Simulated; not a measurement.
The calculation used DFT PBE, scalar-relativistic, plane waves, PAW. All cells share a 420 eV cutoff and Γ-centred k meshes spaced about 0.3 Å⁻¹ or finer (0.25 for metals, 2π included). Collinear spin where magnetic atoms keep a moment.

Temperature and zero-point effects are left out.

Two forms of LuFeN2 were relaxed alike.

A. (ferromagnetic moments up to 1.8 μB)

```xyz
4
Lattice="3.7528 0.0000 0.0000 0.0000 3.7528 0.0000 0.0000 0.0000 3.1596" Properties=species:S:1:pos:R:3 pbc="T T T"
Lu    1.8764    1.8764    1.5798
Fe    0.0000    0.0000    0.0000
N     1.8764    0.0000    0.0000
N     0.0000    1.8764    0.0000
```

B. (ferromagnetic moments up to 0.9 μB)

```xyz
4
Lattice="1.5799 0.9122 4.7534 -1.5799 0.9122 4.7534 0.0000 -1.8244 4.7534" Properties=species:S:1:pos:R:3 pbc="T T T"
Lu    0.0000    0.0000    7.1300
Fe    0.0000    0.0000    0.0000
N     0.0000    0.0000   10.4979
N     0.0000    0.0000    3.7621
```

Question: Which form is favoured at zero pressure, and by what margin per atom?

Answer: A is lower, by 72 meV/atom. A has space group P4/mmm (No. 123), 11.1 Å³/atom and no gap on its mesh; B has Lu and Fe ordered on rock salt sites, space group R-3m (No. 166), 10.3 Å³/atom and no gap. Counting N atoms around Fe and Lu (those within 1.25 times the shortest such distance or 1.15 times the sum of covalent radii), A has Lu 8, Fe 4 and B has Lu 6, Fe 6. The lower one is the more open, so pressure narrows the difference. In A, around Lu lie 8 N at 2.45 Å and 8 Fe at 3.09 Å; around Fe lie 4 N at 1.88 Å and 8 Lu at 3.09 Å; around N lie 2 Fe at 1.88 Å and 4 Lu at 2.45 Å. In B, Lu has 6 N at 2.29 Å and 6 Fe at 3.00 Å; Fe is surrounded by 6 N at 2.08 Å and 6 Lu at 3.00 Å; N is surrounded by 3 Fe at 2.08 Å and 3 Lu at 2.29 Å. Both come from trial cells of a structure search.

Another magnetic order may lie lower. Cells relaxed within their symmetry can be saddle points.

Wall time of the runs, where recorded: PBE cell relaxation (2 runs, 4 atoms), 6.7 min each on one thread; PBE phonon run, 7.9 min on 3 threads. They ran on Arm Neoverse N1. Launch command of the longest: `dft run input.yaml --threads 3 --pin off --max-ram 7680MiB --backend cpu --events-out ev --progress --plain --runs-dir out`. Each time covers all that its run computed. The hosts were shared with other jobs. The program was a development build.
